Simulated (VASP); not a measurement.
## A VASP 6.6.1 single-point calculation on AlAs

INCAR

```
IBRION = -1
LCHARG = .FALSE.
PREC = Accurate
LREAL = .FALSE.
LASPH = .TRUE.
ISIF = 2
NELM = 120
LWAVE = .FALSE.
NSW = 0
GGA = PE
EDIFF = 1E-7
ISMEAR = -1
ENCUT = 520
NBANDS = 44
SIGMA = 0.02
```

KPOINTS

```
KPOINTS created by Atomic Simulation Environment
0
Gamma
8 8 8
0 0 0
```

POSCAR

```
Al As
 1.0000000000000000
    -0.0141946232000000    2.8389246377999999    2.8389246377999999
     2.8389246377999999   -0.0141946232000000    2.8389246377999999
     2.8247300146000001    2.8247300146000001    0.0000000000000000
 Al  As
   1   1
Cartesian
  0.0000000000000000  0.0000000000000000 -0.0040259828692678
  1.4123650073000003  1.4123650073000000  1.4234883017692672
```

The recommended PBE PAW datasets give the neutral cell 8 valence electrons.

Command

```
mpirun -np 1 vasp_std
```

OSZICAR

```
N       E                     dE             d eps       ncg     rms          rms(c)
DAV:   1     0.204610503334E+02    0.20461E+02   -0.22772E+03  8360   0.136E+02
DAV:   2    -0.879109013015E+01   -0.29252E+02   -0.27613E+02 10580   0.423E+01
DAV:   3    -0.959675216510E+01   -0.80566E+00   -0.79941E+00 10304   0.616E+00
DAV:   4    -0.959976705917E+01   -0.30149E-02   -0.30140E-02 10416   0.374E-01
DAV:   5    -0.959978808560E+01   -0.21026E-04   -0.21025E-04 10312   0.302E-02    0.320E+00
DAV:   6    -0.941121902469E+01    0.18857E+00   -0.19905E-01 10200   0.523E-01    0.190E+00
DAV:   7    -0.937756673132E+01    0.33652E-01   -0.87928E-02 10584   0.417E-01    0.612E-01
DAV:   8    -0.937851320234E+01   -0.94647E-03   -0.66230E-03  9888   0.138E-01    0.652E-02
DAV:   9    -0.937876473658E+01   -0.25153E-03   -0.20009E-04 10712   0.278E-02    0.481E-02
DAV:  10    -0.937883418152E+01   -0.69445E-04   -0.44313E-05  9516   0.115E-02    0.197E-02
DAV:  11    -0.937884181996E+01   -0.76384E-05   -0.46306E-06 10160   0.442E-03    0.598E-03
DAV:  12    -0.937884207191E+01   -0.25194E-06   -0.49905E-07  9756   0.160E-03    0.218E-03
DAV:  13    -0.937884211253E+01   -0.40628E-07   -0.22709E-08 10432   0.310E-04
   1 F= -.93788421E+01 E0= -.93788421E+01  d E =-.181841E-11
```

From OUTCAR

```
k-points           NKPTS =     95   k-points in BZ     NKDIM =     95   number of bands    NBANDS=     44

   NELECT =       8.0000    total number of electrons

   dimension x,y,z NGX =    30 NGY =   30 NGZ =   30
   dimension x,y,z NGXF=    60 NGYF=   60 NGZF=   60

  energy-cutoff  :      520.00
  volume of cell :       45.76
      direct lattice vectors                 reciprocal lattice vectors
    -0.014194623  2.838924638  2.838924638    -0.175246793  0.175246793  0.176123027
     2.838924638 -0.014194623  2.838924638     0.175246793 -0.175246793  0.176123027
     2.824730015  2.824730015  0.000000000     0.177008067  0.177008067 -0.176123027

 k-points in reciprocal lattice and weights: KPOINTS created by Atomic Simulation Env
   0.00000000  0.00000000  0.00000000       0.002
   0.12500000 -0.00000000  0.00000000       0.008
   0.25000000 -0.00000000  0.00000000       0.008
   0.37500000 -0.00000000  0.00000000       0.008
   0.50000000 -0.00000000  0.00000000       0.004
   0.12500000  0.12500000  0.00000000       0.004
   0.25000000  0.12500000  0.00000000       0.008
   0.37500000  0.12500000  0.00000000       0.008
   ...

 E-fermi :   4.2705

 k-point     1 :       0.0000    0.0000    0.0000
  band No.  band energies     occupation
      1      -8.0012      2.00000
      2       3.7734      2.00000
      3       3.8127      2.00000
      4       3.8544      2.00000
      5       5.7996      0.00000
      6       8.0293      0.00000
      7       8.0889      0.00000
      8       8.1418      0.00000
      9      12.6365      0.00000
     10      12.8069      0.00000
     11      12.8083      0.00000
     12      15.2136      0.00000
     13      15.2188      0.00000
     14      15.2262      0.00000
     15      18.6596      0.00000
     16      27.3053      0.00000
     17      27.3216      0.00000
     18      27.3447      0.00000
     19      28.9847      0.00000
     20      29.0000      0.00000
     21      29.2931      0.00000
     22      29.4677      0.00000
     23      29.5788      0.00000
     24      30.9558      0.00000
     25      31.0820      0.00000
     26      31.2483      0.00000
     27      38.7838      0.00000
     28      38.9183      0.00000
     29      39.0669      0.00000
     30      39.1978      0.00000
     31      41.8695      0.00000
     32      41.8771      0.00000
     33      42.7734      0.00000
     34      42.7823      0.00000
     35      43.6055      0.00000
     36      43.7909      0.00000
     37      43.9711      0.00000
     38      44.0823      0.00000
     39      44.1481      0.00000
     40      44.2402      0.00000
     41      44.4717      0.00000
     42      45.5734      0.00000
     43      45.5773      0.00000
     44      45.6325      0.00000

 ...

  Total        0.5925094      0.5925094      0.5912020      0.1552955     -0.0000000     -0.0000000
  in kB       20.7455581     20.7455581     20.6997808      5.4373683     -0.0000000     -0.0000000
  external PRESSURE =      20.7302990 kB  Pullay stress =       0.0000000 kB

 POSITION                                       TOTAL-FORCE (eV/Angst)
 -----------------------------------------------------------------------------------
      2.82473      2.82473      5.67382         0.000000      0.000000     -0.006125
      1.41237      1.41237      1.42349        -0.000000     -0.000000      0.006125
 -----------------------------------------------------------------------------------
    total drift:                               -0.000000     -0.000000      0.000038

  FREE ENERGIE OF THE ION-ELECTRON SYSTEM (eV)
  ---------------------------------------------------
  free  energy   TOTEN  =        -9.3788421125 eV

  energy  without entropy=       -9.3788421125  energy(sigma->0) =       -9.37884211
```

It converged. Results: gap between bands v and c on the k mesh 1.40 eV; least direct gap on the k mesh 1.95 eV; pressure 2.1 GPa. Band v is the last that the valence electrons fill when counted band by band, and c is the next.

On sound settings PBE gives a gap of 1.40 eV on its mesh and a pressure of 2.1 GPa for the intended cell.

The run took about 2.3 min on one core of a shared host (Intel Xeon Platinum 8488C) and held 0.26 GiB at most.
